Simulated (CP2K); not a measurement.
# NbW (Fm-3m) in CP2K: reference runs

Aim: a first look at NbW with PBE, on the cell as given and on a disturbed one.

All numbers are computed with CP2K 2026.2; they aren't measurements. Logs are shortened: lines on timing, memory, paths and dates and some standing lists are left out, and cuts for length are marked.

## 1. Starting point

Symmetry: Fm-3m, No. 225, cubic system. The conventional cell has a = 5.359 Å, b = 5.359 Å, c = 5.359 Å, α = 90.00°, β = 90.00°, γ = 90.00°. Nb (site symmetry m-3m) has 6 W at 2.68 Å as nearest neighbours. W (site symmetry m-3m) has 6 Nb at 2.68 Å as nearest neighbours.

The cell was built by a generator and needn't be a form met in nature.

## 2. Single point, PBE

File nbw_scf.inp:

```
&GLOBAL
  PROJECT nbw_scf
  RUN_TYPE ENERGY_FORCE
  PRINT_LEVEL LOW
&END GLOBAL
&FORCE_EVAL
  METHOD QS
  STRESS_TENSOR ANALYTICAL
  &DFT
    BASIS_SET_FILE_NAME BASIS_MOLOPT_UZH
    POTENTIAL_FILE_NAME POTENTIAL_UZH
    &MGRID
      CUTOFF 450
      REL_CUTOFF 60
      NGRIDS 5
    &END MGRID
    &QS
      METHOD GPW
      EPS_DEFAULT 1.0E-10
    &END QS
    &KPOINTS
      SCHEME MONKHORST-PACK 9 9 9
      GAMMA_CENTERED T
      SYMMETRY T
      SYMMETRY_BACKEND SPGLIB
    &END KPOINTS
    &SCF
      SCF_GUESS ATOMIC
      EPS_SCF 1.0E-6
      MAX_SCF 100
      ADDED_MOS 16
      CHOLESKY OFF
      EPS_EIGVAL 1.0E-7
      &DIAGONALIZATION ON
        ALGORITHM STANDARD
      &END DIAGONALIZATION
      &MIXING ON
        METHOD BROYDEN_MIXING
        ALPHA 0.4
        BETA 1.5
        NBUFFER 8
      &END MIXING
      &SMEAR ON
        METHOD FERMI_DIRAC
        ELECTRONIC_TEMPERATURE [K] 580.226
      &END SMEAR
    &END SCF
    &XC
      &XC_FUNCTIONAL PBE
      &END XC_FUNCTIONAL
    &END XC
    &PRINT
      &KPOINTS ON
      &END KPOINTS
      &MULLIKEN ON
      &END MULLIKEN
      &MO ON
        ENERGIES T
        OCCUPATION_NUMBERS T
        &EACH
          QS_SCF 0
        &END EACH
        ADD_LAST NUMERIC
      &END MO
      &LOWDIN ON
      &END LOWDIN
      &HIRSHFELD ON
        SHAPE_FUNCTION DENSITY
      &END HIRSHFELD
      &E_DENSITY_CUBE ON
        STRIDE 1
      &END E_DENSITY_CUBE
      &V_HARTREE_CUBE ON
        STRIDE 1
      &END V_HARTREE_CUBE
      &ELF_CUBE ON
        STRIDE 1
      &END ELF_CUBE
    &END PRINT
  &END DFT
  &SUBSYS
    &CELL
      ABC 3.7891589662 3.7891589662 3.7891589662
      ALPHA_BETA_GAMMA 59.9999999996 60.0000000001 59.9999999999
      PERIODIC XYZ
    &END CELL
    &COORD
      SCALED
      Nb  0.0000000000 0.0000000000 0.0000000000
      W   0.5000000000 0.5000000000 0.5000000000
    &END COORD
    &KIND Nb
      BASIS_SET TZVP-MOLOPT-PBE-GTH-q13
      POTENTIAL GTH-PBE-q13
    &END KIND
    &KIND W
      BASIS_SET TZVP-MOLOPT-PBE-GTH-q14
      POTENTIAL GTH-PBE-q14
    &END KIND
    &PRINT
      &ATOMIC_COORDINATES ON
      &END ATOMIC_COORDINATES
      &CELL ON
      &END CELL
    &END PRINT
  &END SUBSYS
  &PRINT
    &FORCES ON
    &END FORCES
    &STRESS_TENSOR ON
    &END STRESS_TENSOR
  &END PRINT
&END FORCE_EVAL
```

Potentials or basis: POTENTIAL_UZH Nb GTH-PBE-q13, W GTH-PBE-q14; TZVP-MOLOPT-PBE-GTH basis.

Command:

```
OMP_NUM_THREADS=1 cp2k.psmp -i nbw_scf.inp -o nbw_scf.out
```

nbw_scf.out:

```text

 CP2K| version string:                                       CP2K version 2026.2
 CP2K| Input file name                                               nbw_scf.inp

 GLOBAL| Force Environment number                                              1
 GLOBAL| Basis set file name                                    BASIS_MOLOPT_UZH
 GLOBAL| Potential file name                                       POTENTIAL_UZH
 GLOBAL| MM Potential file name                                     MM_POTENTIAL
 GLOBAL| Coordinate file name                                      __STD_INPUT__
 GLOBAL| Method name                                                        CP2K
 GLOBAL| Project name                                                    nbw_scf
 GLOBAL| Run type                                                   ENERGY_FORCE
 GLOBAL| FFT library                                                       FFTW3
[... 6 lines left out ...]
 GLOBAL| Total number of message passing processes                             1
 GLOBAL| Number of threads for this process                                    1
 GLOBAL| CPU model name                                            AMD EPYC 9R45

 CELL| Volume [angstrom^3]:                                            38.469229
 CELL| Vector a [angstrom]:       3.789     0.000     0.000   |a| =     3.789159
 CELL| Vector b [angstrom]:       1.895     3.282     0.000   |b| =     3.789159
 CELL| Vector c [angstrom]:       1.895     1.094     3.094   |c| =     3.789159
 CELL| Angle (b,c), alpha [degree]:                                    60.000000
 CELL| Angle (a,c), beta  [degree]:                                    60.000000
 CELL| Angle (a,b), gamma [degree]:                                    60.000000
 CELL| Numerically orthorhombic:                                              NO
 CELL| Periodicity                                                           XYZ

 CELL_REF| Volume [angstrom^3]:                                        38.469229
 CELL_REF| Vector a [angstrom     3.789     0.000     0.000   |a| =     3.789159
 CELL_REF| Vector b [angstrom     1.895     3.282     0.000   |b| =     3.789159
 CELL_REF| Vector c [angstrom     1.895     1.094     3.094   |c| =     3.789159
 CELL_REF| Angle (b,c), alpha [degree]:                                60.000000
 CELL_REF| Angle (a,c), beta  [degree]:                                60.000000
[... 13 lines left out ...]

  Total number of            - Atomic kinds:                                   2
                             - Atoms:                                          2
                             - Shell sets:                                     2
                             - Shells:                                        22
                             - Primitive Cartesian functions:                 12
                             - Cartesian basis functions:                     82
                             - Spherical basis functions:                     70

  Maximum angular momentum of- Orbital basis functions:                        3
                             - Local part of the GTH pseudopotential:          2
                             - Non-local part of the GTH pseudopotential:      4

 MODULE QUICKSTEP: ATOMIC COORDINATES IN ANGSTROM

   Atom Kind Element         X             Y             Z       Z(eff)     Mass
      1    1 Nb   41      0.000000      0.000000      0.000000  13.0000  92.9064
      2    2 W    74      3.789159      2.187672      1.546918  14.0000 183.8400

 SCF PARAMETERS         Density guess:                                    ATOMIC
                        --------------------------------------------------------
                        max_scf:                                             100
[... 7 lines left out ...]
                        --------------------------------------------------------
                        level_shift [a.u.]:                             0.000000
                        added MOs                                        16    0
                        --------------------------------------------------------
                        Mixing method:                            BROYDEN_MIXING
                                                charge density mixing in g-space
                        --------------------------------------------------------
                        Smear method:                                FERMI_DIRAC
                        Electronic temperature [K]:                        580.2
                        Electronic temperature [a.u.]:                  1.84E-03
                        Accuracy threshold:                             1.00E-10
                        --------------------------------------------------------
                        No outer SCF

 *******************************************************************************
                                    Kpoints
 *******************************************************************************
 BRILLOUIN| K-point scheme                                        Monkhorst-Pack
 BRILLOUIN| K-Point grid                                             9    9    9
 BRILLOUIN| Gamma-centered k-point mesh                                     ON
 BRILLOUIN| K-point symmetry accuracy                               0.100000E-05
 BRILLOUIN| K-Point point group symmetrization                                ON
 BRILLOUIN| Symmetry backend                                             SPGLIB
 BRILLOUIN| Symmetry reduction method                                    SPGLIB
 BRILLOUIN| Wavefunction type                                            COMPLEX
 BRILLOUIN| List of Kpoints [2 Pi/Bohr]                                       35
 BRILLOUIN| Number           Weight            X              Y              Z
 BRILLOUIN|     1           0.01097       -0.44444       -0.44444       -0.44444
 BRILLOUIN|     2           0.03292       -0.44444       -0.44444       -0.33333
 BRILLOUIN|     3           0.03292       -0.44444       -0.44444       -0.22222
 BRILLOUIN|     4           0.03292       -0.44444       -0.44444       -0.11111
 BRILLOUIN|     5           0.00823       -0.44444       -0.44444        0.00000
 BRILLOUIN|     6           0.01646       -0.44444       -0.44444        0.11111
[... 27 lines left out ...]
 BRILLOUIN|    34           0.00823       -0.11111       -0.11111        0.00000
 BRILLOUIN|    35           0.00137        0.00000        0.00000        0.00000
 *******************************************************************************

 Extrapolation method: initial_guess

 Number of electrons:                                                         27
 Number of occupied orbitals:                                                 14
 Number of molecular orbitals:                                                30

 Number of orbital functions:                                                 70
 Number of independent orbital functions:                                     70

 SCF WAVEFUNCTION OPTIMIZATION

  Step     Update method      Time    Convergence         Total energy    Change
  ------------------------------------------------------------------------------
     1 NoMix/Diag. 0.40E+00    7.7     1.72527740      -125.3461921127 -1.25E+02
     2 Broy./Diag. 0.40E+00    6.5     0.12570222      -125.8540162995 -5.08E-01
     3 Broy./Diag. 0.40E+00    6.1     0.07862746      -125.4667999534  3.87E-01
     4 Broy./Diag. 0.40E+00    5.3     0.06170810      -124.9737088508  4.93E-01
     5 Broy./Diag. 0.40E+00    5.1     0.01314927      -124.6728553899  3.01E-01
     6 Broy./Diag. 0.40E+00    5.3     0.00760626      -124.6763649997 -3.51E-03
     7 Broy./Diag. 0.40E+00    5.1     0.00331775      -124.6949624225 -1.86E-02
     8 Broy./Diag. 0.40E+00    5.2     0.00091862      -124.6875136415  7.45E-03
     9 Broy./Diag. 0.40E+00    5.1     0.00025477      -124.6869682839  5.45E-04
    10 Broy./Diag. 0.40E+00    5.2     0.00010833      -124.6863377328  6.31E-04
    11 Broy./Diag. 0.40E+00    5.3     0.00001420      -124.6865309607 -1.93E-04
    12 Broy./Diag. 0.40E+00    5.2     0.00000788      -124.6865160923  1.49E-05
    13 Broy./Diag. 0.40E+00    5.9     0.00000014      -124.6865194576 -3.37E-06

  *** SCF run converged in    13 steps ***

  Electronic density on regular grids:        -26.9999999999        0.0000000001
  Core density on regular grids:               26.9999999977       -0.0000000023
  Total charge density on r-space grids:       -0.0000000022
  Total charge density g-space grids:          -0.0000000022

  Overlap energy of the core charge distribution:               0.00000000022854
  Self energy of the core charge distribution:               -205.53190548312844
  Core Hamiltonian energy:                                     45.69923859595274
  Hartree energy:                                              49.66174600144795
  Exchange-correlation energy:                                -14.51525903699308
  Electronic entropic energy:                                  -0.00033953515299
  Fermi energy:                                                 0.47335610246506

  Total energy:                                              -124.68651945764864
  Total energy (extrapolated to T->0):                       -124.68634969007215

 MO| EIGENVALUES AND OCCUPATION NUMBERS FOR K POINT 1
 MO|
 MO|  Index      Eigenvalue [a.u.]        Eigenvalue [eV]             Occupation
 MO|      1              -2.226343             -60.581869               2.000000
 MO|      2              -1.528573             -41.594579               2.000000
 MO|      3              -0.926236             -25.204172               2.000000
 MO|      4              -0.925469             -25.183288               2.000000
 MO|      5              -0.925469             -25.183288               2.000000
 MO|      6              -0.656184             -17.855675               2.000000
[... 490 lines left out ...]
 MO|     29               1.311692              35.692952               0.000000
 MO|     30               1.368854              37.248407               0.000000
 MO| Sum:                                                              26.000000
 MO| E(Fermi):            0.473356 a.u.         12.880675 eV

 [... the levels of further k-points ...]

 The electron density is written in Cube    file format to the file:

 nbw_scf-ELECTRON_DENSITY-1_0.cube

 !-----------------------------------------------------------------------------!
                     Mulliken Population Analysis

 #  Atom  Element  Kind  Atomic population                           Net charge
       1     Nb       1         12.843946                              0.156054
       2     W        2         14.156054                             -0.156054
 # Total charge                             27.000000                  0.000000

 !-----------------------------------------------------------------------------!

 !-----------------------------------------------------------------------------!
                           Hirshfeld Charges

  #Atom  Element  Kind  Ref Charge     Population                    Net charge
      1       Nb     1      13.000         12.859                         0.141
      2       W      2      14.000         14.141                        -0.141

  Total Charge                                                           -0.000
 !-----------------------------------------------------------------------------!

 LOWDIN POPULATION ANALYSIS

 #  Atom  Element  Kind  Atomic population                           Net charge
       1     Nb       1         13.335206                             -0.335206
       2     W        2         13.664794                              0.335206
 # Total charge                             27.000000                  0.000000

               ----- ELF is computed on the real space grid -----

 ELF is written in Cube    file format to the file:

 nbw_scf-ELF_S1-1_0.cube

 ENERGY| Total FORCE_EVAL ( QS ) energy [hartree]           -124.686520294683874

 FORCES| Atomic forces [hartree/bohr]
 FORCES|   Atom     x               y               z               |f|
 FORCES|      1 -1.14606315E-14 -6.10830634E-14  8.47516755E-14   1.05096780E-13
 FORCES|      2 -1.87399999E-14 -5.07834392E-13 -1.83008395E-14   5.08509467E-13
 FORCES| Sum    -3.02006314E-14 -5.68917456E-13  6.64508360E-14
 FORCES| Total atomic force                                       5.73580738E-13

 STRESS| Analytical stress tensor [bar]
 STRESS|                        x                   y                   z
 STRESS|      x        1.83657040566E+03  -2.80302188416E-02  -1.76273773714E-02
 STRESS|      y       -2.80302188416E-02   1.83655945628E+03  -3.31385575958E-02
 STRESS|      z       -1.76273773714E-02  -3.31385575958E-02   1.83647639349E+03
 STRESS| 1/3 Trace                                             1.83653541848E+03
 STRESS| Determinant                                           6.19438114627E+09

 STRESS| Eigenvectors and eigenvalues of the analytical stress tensor [bar]
 STRESS|                        1                   2                   3
 STRESS| Eigenvalues   1.83645858427E+03   1.83655358972E+03   1.83659408144E+03
 STRESS|      x           0.232904396702      0.634971413809      0.736591369514
 STRESS|      y           0.361334306223      0.646696768520     -0.671729714046
 STRESS|      z           0.902880424610     -0.422604535269      0.078818434559
```

It took 100 s on 1 thread of AMD EPYC 9R45 (Zen 5), shared host; peak memory 0.43 GiB.

Results:

```yaml
Free_energy: -3392.8928 eV
Pressure: 0.2 GPa
Band_gap_on_the_k_mesh: none (metal or under the smearing width)
Mulliken_charges: Nb +0.16; W -0.16 e
Hirshfeld_charges: Nb +0.14; W -0.14 e
```

Levels at points of the mesh, in eV from the Fermi level:
```
           k point  band 11  band 12  band 13  band 14  band 15  band 16  band 17  band 18
(0.00, 0.00, 0.00)    -3.47    -3.08    -3.08    -3.08     5.01     5.01     5.01     7.66
```

Caveat: Mulliken charges move with the basis; the basis of atomic orbitals isn't converged, which shifts pressures, moduli and gaps.

[end of part 1 of 2]
